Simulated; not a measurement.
# TiC/AlN/TiC under bias, part 3 of 4

What current flows through TiC/AlN/TiC, and is the curve linear and symmetric? Both electrodes are TiC rock salt(111); the barrier is AlN wurtzite(0001) (whole bilayers). In the first transport cell, after relaxation, the nearest pair of electrode and barrier is C–N at 2.96 Å, at a slant, at the lower face and C–Al at 2.02 Å, along the normal, at the upper one. All share a net of side 3.062 Å, which strains the lower electrode by +0.0 % and the barrier by -2.2 %, against typed lattice constants near PBE's. The first steps treat the bulk electrodes alone.

PBE DFT, plane waves, PAW files (the session's first sound run).

So far. Step 3 (Relaxing the interfaces): The largest force component on a free atom ends at 0.029 eV/Å. At one or more of this run's solves the program warned of density in the dipole ramp over its bound, where dipole, forces and levels can be off.

## (4) Current under bias

This step: PBE DFT, plane waves, PAW files; current against voltage, self-consistent between two reservoirs.

System of this step: TiC/AlN/TiC. The cell holds 38 atoms: 18 C, 16 Ti, 2 N and 2 Al. Its edges and angles: a = 3.062 Å, b = 3.062 Å, c = 60.729 Å, α = 90.0°, β = 90.0°, γ = 120.0°. Regions: left electrode, 17 atoms (9 C and 8 Ti); barrier, 4 atoms (2 N and 2 Al); right electrode, 17 atoms (9 C and 8 Ti). Vacuum lies along c.

Under bias the potential drop changes the barrier, so density and potential are solved anew at each voltage between two reservoirs. The leads must hold the reservoirs as well as the screening charge.

File input.yaml:

```yaml
crystal:
  lattice:
    - [3.062, 0.0, 0.0]
    - [-1.531, 2.6517697864, 0.0]
    - [0.0, 0.0, 60.7294340405]
  atoms:
    - { symbol: C, position: [0.0, 0.0, 0.1152653587] }
    - { symbol: Ti, position: [0.33333333, 0.66666667, 0.1358706816] }
    - { symbol: C, position: [0.66666667, 0.33333333, 0.1564760044] }
    - { symbol: Ti, position: [0.0, 0.0, 0.1770813272] }
    - { symbol: C, position: [0.33333333, 0.66666667, 0.19768665] }
    - { symbol: Ti, position: [0.66666667, 0.33333333, 0.2182919729] }
    - { symbol: C, position: [0.0, 0.0, 0.2388972957] }
    - { symbol: Ti, position: [0.33333333, 0.66666667, 0.2595026185] }
    - { symbol: C, position: [0.66666667, 0.33333333, 0.2801079414] }
    - { symbol: Ti, position: [0.0, 0.0, 0.3007132642] }
    - { symbol: C, position: [0.33333333, 0.66666667, 0.321318587] }
    - { symbol: Ti, position: [0.66666667, 0.33333333, 0.3419239098] }
    - { symbol: C, position: [0.0, 0.0, 0.3625292327] }
    - { symbol: Ti, position: [0.33333333, 0.66666667, 0.3831345555] }
    - { symbol: C, position: [0.66666667, 0.33333333, 0.4037398783] }
    - { symbol: Ti, position: [0.0, 0.0, 0.4243452012] }
    - { symbol: C, position: [0.33333333, 0.66666667, 0.4387176584] }
    - { symbol: "N", position: [0.66666667, 0.33333333, 0.4778611751] }
    - { symbol: Al, position: [0.0, 0.0, 0.4844561656] }
    - { symbol: "N", position: [0.0, 0.0, 0.5168312726] }
    - { symbol: Al, position: [0.66666667, 0.33333333, 0.5272141897] }
    - { symbol: C, position: [0.66666667, 0.33333333, 0.5605201454] }
    - { symbol: Ti, position: [0.0, 0.0, 0.5756547988] }
    - { symbol: C, position: [0.33333333, 0.66666667, 0.5962601217] }
    - { symbol: Ti, position: [0.66666667, 0.33333333, 0.6168654445] }
    - { symbol: C, position: [0.0, 0.0, 0.6374707673] }
    - { symbol: Ti, position: [0.33333333, 0.66666667, 0.6580760902] }
    - { symbol: C, position: [0.66666667, 0.33333333, 0.678681413] }
    - { symbol: Ti, position: [0.0, 0.0, 0.6992867358] }
    - { symbol: C, position: [0.33333333, 0.66666667, 0.7198920586] }
    - { symbol: Ti, position: [0.66666667, 0.33333333, 0.7404973815] }
    - { symbol: C, position: [0.0, 0.0, 0.7611027043] }
    - { symbol: Ti, position: [0.33333333, 0.66666667, 0.7817080271] }
    - { symbol: C, position: [0.66666667, 0.33333333, 0.80231335] }
    - { symbol: Ti, position: [0.0, 0.0, 0.8229186728] }
    - { symbol: C, position: [0.33333333, 0.66666667, 0.8435239956] }
    - { symbol: Ti, position: [0.66666667, 0.33333333, 0.8641293184] }
    - { symbol: C, position: [0.0, 0.0, 0.8847346413] }
kpoints:
  mp_grid: { grid: [12, 12, 1] }
scf:
  occupations: { method: fermi_dirac, width: 0.1 }
  max_iter: 150
hamiltonian:
  xc: pbe
output:
  current_voltage:
    bias: [0.2, 1.2, -0.2, -1.2]
    kmesh: [24, 24]
    leads: [[7, 9], [29, 31]]
    electrode_ends: [16, 21]
  write_potential: true
  write_density: true
  volumetric_format: npy
  elf: true
```

Command:

```console
$ dft run input.yaml --threads 8 --pin off --max-ram 16384MiB --backend cpu --events-out ev --progress --plain --runs-dir out
```

Numbers of over 12 decimals in the logs are rounded to 6 here.

Log:

```text
[...]
Crystal: 38 atoms, lattice volume = 493.106 Å³
Basis set: ecut = 420 eV, 9575 PW (Γ)
Bands: 178, of which v1, the nominal top of the filled ones, is band 140 counted from 1 (139 counted from 0)
Symmetry: 6 space group operations
[...]
k-points: 19 of 144 (time reversal used)
[...]
SCF iter   1: F=—  HF=-46369.749862 eV  |F-HF|=—  |Δ(HF+E_count)|=         —  Δρ=1.50e-2  dr2=1.22e2  ethr=1.77e-3  ⟨swp⟩=6.0  Hψ=14154  notcnv=0  defer=34
[...]
SCF iter  12: F=-46369.383088 eV  HF=-46369.383089 eV  |F-HF|=4.86e-8  |Δ(HF+E_count)|=   1.96e-8  Δρ=2.36e-6  dr2=6.23e-8  ethr=3.57e-11  ⟨swp⟩=11.2  Hψ=9650  notcnv=0
SCF 1 converged in 12 iterations: F = -46369.383088 eV  dr2 = 6.23e-8
[...]
bias +0 V, iteration  1: dr2 8.71e-2 eV, mean Fermi level 9.0303 eV
bias +0 V, iteration  2: dr2 2.44e-2 eV, mean Fermi level 9.0345 eV
bias +0 V, iteration  3: dr2 2.93e-3 eV, mean Fermi level 9.0341 eV
bias +0 V, iteration  4: dr2 9.09e-4 eV, mean Fermi level 9.0346 eV
bias +0 V, iteration  5: dr2 4.88e-5 eV, mean Fermi level 9.0348 eV
bias +0 V, iteration  6: dr2 3.53e-6 eV, mean Fermi level 9.0349 eV
bias +0 V, iteration  7: dr2 1.24e-6 eV, mean Fermi level 9.0349 eV
bias +0 V, iteration  8: dr2 2.28e-7 eV, mean Fermi level 9.0350 eV
bias +0 V, iteration  9: dr2 2.18e-8 eV, mean Fermi level 9.0350 eV
bias +0.2 V, iteration  1: dr2 1.95e1 eV, mean Fermi level 9.0281 eV
bias +0.2 V, iteration  2: dr2 3.53e0 eV, mean Fermi level 9.0356 eV
bias +0.2 V, iteration  3: dr2 4.25e-2 eV, mean Fermi level 9.0337 eV
bias +0.2 V, iteration  4: dr2 2.01e-3 eV, mean Fermi level 9.0345 eV
bias +0.2 V, iteration  5: dr2 3.78e-4 eV, mean Fermi level 9.0348 eV
bias +0.2 V, iteration  6: dr2 3.82e-5 eV, mean Fermi level 9.0347 eV
bias +0.2 V, iteration  7: dr2 9.28e-6 eV, mean Fermi level 9.0347 eV
bias +0.2 V, iteration  8: dr2 4.39e-6 eV, mean Fermi level 9.0347 eV
bias +0.2 V, iteration  9: dr2 1.18e-6 eV, mean Fermi level 9.0346 eV
bias +0.2 V, iteration 10: dr2 2.43e-7 eV, mean Fermi level 9.0346 eV
bias +0.2 V, iteration 11: dr2 3.74e-8 eV, mean Fermi level 9.0346 eV
bias +1.2 V, iteration  1: dr2 3.52e2 eV, mean Fermi level 8.9552 eV
bias +1.2 V, iteration  2: dr2 7.99e1 eV, mean Fermi level 9.0233 eV
bias +1.2 V, iteration  3: dr2 1.06e1 eV, mean Fermi level 9.0127 eV
bias +1.2 V, iteration  4: dr2 2.05e0 eV, mean Fermi level 9.0244 eV
bias +1.2 V, iteration  5: dr2 5.00e-1 eV, mean Fermi level 9.0228 eV
bias +1.2 V, iteration  6: dr2 2.25e-1 eV, mean Fermi level 9.0219 eV
bias +1.2 V, iteration  7: dr2 2.03e-2 eV, mean Fermi level 9.0240 eV
bias +1.2 V, iteration  8: dr2 1.01e-2 eV, mean Fermi level 9.0221 eV
bias +1.2 V, iteration  9: dr2 9.60e-3 eV, mean Fermi level 9.0214 eV
bias +1.2 V, iteration 10: dr2 5.40e-4 eV, mean Fermi level 9.0218 eV
bias +1.2 V, iteration 11: dr2 4.57e-4 eV, mean Fermi level 9.0220 eV
bias +1.2 V, iteration 12: dr2 2.49e-5 eV, mean Fermi level 9.0219 eV
bias +1.2 V, iteration 13: dr2 9.47e-6 eV, mean Fermi level 9.0220 eV
bias +1.2 V, iteration 14: dr2 2.61e-6 eV, mean Fermi level 9.0220 eV
bias +1.2 V, iteration 15: dr2 3.23e-7 eV, mean Fermi level 9.0220 eV
bias +1.2 V, iteration 16: dr2 8.80e-8 eV, mean Fermi level 9.0220 eV
bias -0.2 V, iteration  1: dr2 1.09e0 eV, mean Fermi level 9.0370 eV
bias -0.2 V, iteration  2: dr2 1.44e-1 eV, mean Fermi level 9.0359 eV
bias -0.2 V, iteration  3: dr2 7.17e-3 eV, mean Fermi level 9.0367 eV
bias -0.2 V, iteration  4: dr2 4.37e-4 eV, mean Fermi level 9.0367 eV
[...]
bias -1.2 V, iteration  4: dr2 2.20e0 eV, mean Fermi level 9.0540 eV
bias -1.2 V, iteration  5: dr2 1.59e-1 eV, mean Fermi level 9.0534 eV
bias -1.2 V, iteration  6: dr2 4.08e-2 eV, mean Fermi level 9.0542 eV
bias -1.2 V, iteration  7: dr2 3.90e-3 eV, mean Fermi level 9.0520 eV
bias -1.2 V, iteration  8: dr2 7.95e-4 eV, mean Fermi level 9.0509 eV
bias -1.2 V, iteration  9: dr2 2.88e-4 eV, mean Fermi level 9.0506 eV
bias -1.2 V, iteration 10: dr2 6.10e-5 eV, mean Fermi level 9.0502 eV
bias -1.2 V, iteration 11: dr2 9.24e-6 eV, mean Fermi level 9.0501 eV
bias -1.2 V, iteration 12: dr2 2.66e-6 eV, mean Fermi level 9.0500 eV
bias -1.2 V, iteration 13: dr2 2.54e-7 eV, mean Fermi level 9.0501 eV
bias -1.2 V, iteration 14: dr2 1.70e-7 eV, mean Fermi level 9.0501 eV
bias -1.2 V, iteration 15: dr2 6.02e-9 eV, mean Fermi level 9.0501 eV
transmission: 200 of 1952 steps passed
transmission: 392 of 1952 steps passed
[...]
transmission: 1952 of 1952 steps passed
WARN: The output density's exchange-correlation potential varies sharply where the density is thin. Do not read a vacuum level from v_tot or v_xc, or from such a field of the output density. On a cell that repeats whose density bears no net charge and no dipole along the vacuum's axis use v_es (v_loc + v_h of the components); under efield.dipole_correction with no amplitude use v_es + v_field, which holds any externa [...]
SCF converged after 12 iterations
Free energy (F): -46369.383088 eV
[...]
Internal energy: -46368.873098 eV  (E = F + TS)
E sigma→0 (E₀):  -46369.128093 eV
Entropy (-TS):   -0.509991 eV (-13.421 meV/atom)
Fermi energy:    9.025257 eV
[...]
--- Band table (eV; the first three rows and the last of 19) ---
  k-point 0: bands = [... 136 lower, 9.5953, 9.5953, 10.1077, 10.1077, 10.1279, 10.1279, 10.1285, 10.1285, ... 34 higher]
  k-point 1: bands = [... 136 lower, 9.3915, 9.4590, 9.4886, 9.5266, 9.5568, 9.5620, 9.8144, 9.8276, ... 34 higher]
  k-point 2: bands = [... 136 lower, 8.9599, 9.0398, 9.0523, 9.2009, 9.2830, 9.2830, 9.3660, 9.4693, ... 34 higher]
  k-point 18: bands = [... 136 lower, 8.2391, 8.2393, 8.6090, 8.7847, 8.7850, 8.8426, 8.8857, 9.2921, ... 34 higher]
--- Current–voltage curve ---
  leads      : [7, 9] from 7.00 to 25.77 and [29, 31] from 34.96 to 53.73 Å, reservoirs outside 18.94 and 41.78
  electrodes : end at 26.64 and 34.04 Å
  density    : 273 bands, filled at a thermal energy of 1.000e-1 eV; current at 300 K
  bias (V)   current (A)   every other point   every other energy   edges, levels   drop (V)   electrons moved   misfit (meV)   iterations
        +0      0.0000e0            0.0000e0             0.0000e0        0.0000e0     +0.000            0.00e0           64.1   9
      +0.2     1.1265e-6           1.0391e-6            1.1263e-6       2.6278e-9     +0.158           8.71e-4           69.8   11
[...]
-0.2    -1.2079e-6          -1.1635e-6           -1.2030e-6      2.1705e-10     -0.143          -1.08e-3           57.1   10
      -1.2    -5.9431e-6          -5.0434e-6           -5.9497e-6       1.5318e-8     -0.995          -3.73e-3           77.4   15
  At 0 V the conductance is 7.0001e-6 S, 8.6211e13 S/m².
```

Wall time 30 min (8 threads of Arm Neoverse N1, shared host); peak memory 6.9 GiB; 3.6 h of CPU time.

This step gave:

```yaml
free_energy: -46369.3831 eV
fermi_energy: 9.025 eV
conductance_at_zero_bias: 8.62e13 S/m²
```

Checks by voltage:

```csv
bias (V),current density (ampere/m²),current on every other mesh point (ampere),drop across the junction (V),electrons moved,electrons in bound states,"misfit, lower lead (eV)","misfit, upper lead (eV)",iterations
-1.2,-7.32e13,-5.04e-6,-0.9954,-0.003734,2.99e-4,0.07739,0.0519,15
-0.2,-1.49e13,-1.16e-6,-0.143,-0.001076,4.90e-5,0.0548,0.05714,10
0,0,0,0,0,0,0.0457,0.06409,9
0.2,1.39e13,1.04e-6,0.1579,8.71e-4,5.07e-5,0.04039,0.06984,11
1.2,6.64e13,4.95e-6,1.031,0.002651,3.82e-4,0.03738,0.08545,16
```

Cell area 8.120 Å^2. Table of current through one cell by bias:

```csv
bias (V),current through one cell (μA)
-1.200,-5.94
-0.200,-1.21
0.000,0
0.200,1.13
1.200,5.39
```

Bias 0 V. Table of transmission and channels, zone mean by energy, zero at the mean Fermi level:

```csv
energy (eV),transmission,"channels, left","channels, right"
-0.259,0.0629,0.323,0.323
-0.233,0.0414,0.292,0.312
-0.207,0.0413,0.333,0.281
-0.181,0.0414,0.302,0.333
-0.155,0.0548,0.302,0.302
-0.129,0.0589,0.323,0.302
-0.103,0.0650,0.344,0.323
-0.078,0.0704,0.344,0.344
-0.052,0.0794,0.354,0.365
-0.026,0.0887,0.344,0.354
0.000,0.0901,0.354,0.344
0.026,0.0922,0.323,0.354
0.052,0.102,0.344,0.323
0.078,0.109,0.406,0.344
0.103,0.140,0.427,0.406
0.129,0.131,0.427,0.427
0.155,0.130,0.448,0.427
0.181,0.118,0.479,0.448
0.207,0.102,0.479,0.479
0.233,0.0790,0.469,0.490
0.259,0.0707,0.479,0.469
```

Bias 1.2 V. Table of transmission and channels, zone mean by energy, zero at the mean Fermi level:

```csv
energy (eV),transmission,"channels, left","channels, right"
-0.879,0.0446,1.30,0.417
-0.827,0.0411,1.22,0.396
-0.776,0.0457,1.18,0.333
-0.750,0.0519,1.18,0.323
-0.724,0.0442,1.11,0.312
-0.698,0.0369,1.10,0.292
-0.646,0.0317,1.06,0.302
-0.595,0.0518,1.03,0.323
-0.543,0.0609,1.03,0.344
-0.517,0.0770,1.01,0.354
-0.491,0.0690,0.969,0.344
-0.439,0.0636,0.906,0.323
-0.414,0.0678,0.906,0.344
-0.362,0.0757,0.833,0.427
-0.310,0.0895,0.833,0.448
-0.259,0.107,0.792,0.490
-0.233,0.109,0.740,0.469
-0.207,0.104,0.698,0.479
-0.155,0.0973,0.656,0.490
-0.129,0.0946,0.656,0.490
-0.078,0.0833,0.625,0.552
-0.026,0.0827,0.604,0.604
0.000,0.0734,0.542,0.615
0.026,0.0805,0.5,0.656
0.078,0.0514,0.458,0.646
0.129,0.0397,0.417,0.677
0.155,0.0319,0.417,0.656
0.207,0.0253,0.344,0.693
0.259,0.0281,0.323,0.807
0.310,0.0332,0.292,0.849
0.336,0.0453,0.333,0.859
0.362,0.0403,0.302,0.839
0.414,0.0310,0.333,0.870
0.439,0.0276,0.344,0.870
0.491,0.0252,0.344,0.901
0.543,0.0157,0.354,0.887
0.595,0.0136,0.344,0.970
0.646,0.0139,0.427,1.00
0.698,0.0129,0.448,1.03
0.724,0.0137,0.479,1.03
0.776,0.0113,0.469,0.991
0.827,0.0101,0.458,1.04
0.879,0.00985,0.490,1.10
```

Bias -1.2 V. The transmission and channels, zone mean by energy, zero at the mean Fermi level:

```csv
energy (eV),transmission,"channels, left","channels, right"
-0.879,0.0605,0.427,1.30
-0.827,0.0718,0.375,1.23
-0.750,0.0568,0.323,1.18
-0.698,0.0543,0.302,1.10
-0.646,0.0656,0.302,1.06
-0.569,0.0844,0.349,1.03
-0.517,0.0890,0.344,1.01
-0.465,0.0915,0.354,0.927
-0.388,0.121,0.406,0.865
-0.336,0.117,0.427,0.833
-0.284,0.141,0.479,0.812
-0.259,0.148,0.479,0.792
-0.207,0.104,0.479,0.698
-0.155,0.113,0.490,0.656
-0.103,0.103,0.531,0.656
-0.026,0.0834,0.604,0.604
0.000,0.0751,0.615,0.542
0.026,0.0696,0.656,0.521
0.103,0.0474,0.667,0.427
0.155,0.0295,0.656,0.417
0.207,0.0219,0.693,0.344
0.284,0.00950,0.807,0.323
0.336,0.00705,0.859,0.333
0.388,0.00814,0.870,0.302
0.465,0.0132,0.870,0.349
0.517,0.0123,0.887,0.344
0.569,0.0169,0.887,0.323
0.595,0.0259,0.970,0.344
0.646,0.00876,1.00,0.406
0.698,0.00756,1.03,0.448
0.750,0.00713,1.01,0.479
0.827,0.00619,1.04,0.458
0.879,0.00565,1.10,0.490
```

The Hartree potential energy less that at 0 V, planar mean by z:

```csv
z (Å),0.2 V (eV),1.2 V (eV),-0.2 V (eV),-1.2 V (eV)
0,-0.00105,-0.0166,8.6e-4,0.0115
5,0.0813,0.476,-0.0813,-0.480
10,0.0984,0.582,-0.0959,-0.579
15,0.0904,0.551,-0.0840,-0.526
20,0.0793,0.524,-0.0657,-0.455
25,0.0633,0.506,-0.0486,-0.426
30,0.00377,0.126,-0.0169,-0.255
35,-0.0579,-0.476,0.0400,0.426
40,-0.0751,-0.501,0.0726,0.535
45,-0.0859,-0.541,0.0853,0.556
50,-0.0980,-0.603,0.0987,0.604
55,-0.0935,-0.570,0.0940,0.569
60,-0.0131,-0.0888,0.0129,0.0837
```

Electrostatic potential energy in the ca plane at fractional y = 0.000, with atoms of C and Ti and Al and N within 0.2 Å of it. With pseudopotentials it is smooth inside the atoms' cores, unlike the true potential.

Ten even steps from '0' (-31 eV) to '9' (13 eV), each cell a mean:
```
31013899985676684005999985100279999850038999
63236899997555798668999997423589988886578889
87778999999888999987889998877888877788887778
99988999999999999876689998899988865678986567
88888999999989999877789998888888876688987668
76568999998767899888899998655789887888888788
41125899986565686226999986211479999862168899
30003799985787572003999984100268999840028999
```
Columns run along c (16.0 Å, from fractional 0.41 to 0.68 of the cell; values clipped at the 3rd and 97th percentile), rows up along a (3.1 Å). Atoms in or near the plane, at fractional coordinates: Ti at (0.42, 0.00), Al at (0.48, 0.00), N at (0.52, 0.00), Ti at (0.58, 0.00), C at (0.64, 0.00).

ELF in the ca plane at fractional y = 0.000, with atoms of C and Ti and Al and N within 0.2 Å of it. It is the smooth field of the valence electrons, not physical close to the nuclei.

Ten even steps from '0' (0.02) to '9' (0.84), each cell a mean:
```
40110100003996587200016456112137964885222136
22310245312689997212323553243113799852124324
67620379852246874235764112675111266411136741
99721489862001221247888425885221012101237874
89720479862123442246886314785211134211137863
35410368742368996224542221464101588731135522
31110121002898897211115665122125887873123126
50000000004993277200026126111247931796211045
```
Columns run along c (16.0 Å, from fractional 0.44 to 0.70 of the cell), rows up along a (3.1 Å). Atoms in or near the plane, at fractional coordinates: Al at (0.48, 0.00), N at (0.52, 0.00), Ti at (0.58, 0.00), C at (0.64, 0.00), Ti at (0.70, 0.00).

Valence density in the ca plane at fractional y = 0.000, with atoms of C and Ti and Al and N within 0.2 Å of it. It is the smooth field of the valence electrons, not physical close to the nuclei.

Ten steps, logarithmic in the rise over the least value, from '0' (0.06 × 1e0 e/Å³) to '9' (9.71 × 1e0 e/Å³), each cell a mean:
```
58985100001000246775310014899631112356653211
36763210012221124554210123576422212244543212
22333210012332112332111223332233322223322223
32233320013432100111111233322233333322223333
32233320013332101222111233322233333322222333
34443210012322123443211123344322222233432222
47874200001111235665310013788522112345543211
69996100000000246776310015899731112356654211
```
Columns run along c (16.0 Å, from fractional 0.41 to 0.68 of the cell), rows up along a (3.1 Å). Atoms in or near the plane, at fractional coordinates: Ti at (0.42, 0.00), Al at (0.48, 0.00), N at (0.52, 0.00), Ti at (0.58, 0.00), C at (0.64, 0.00).

All 5 points reached self-consistency. On every other mesh point the currents change by up to 15 %. The leads' potential repeats within 85 meV, on the large side, so longer leads could move the currents.

(Part 3 of 4 ends here.)

[Logs are printed without paths, hosts, clocks, repeated set-up lines and the standing remarks that a program may print on its own settings, such as how far it seeks lower states.]

[Hosts, paths, dates, database ids (printed as entryN), source tags and the programs' standing remarks are cut or masked in the printed files.]
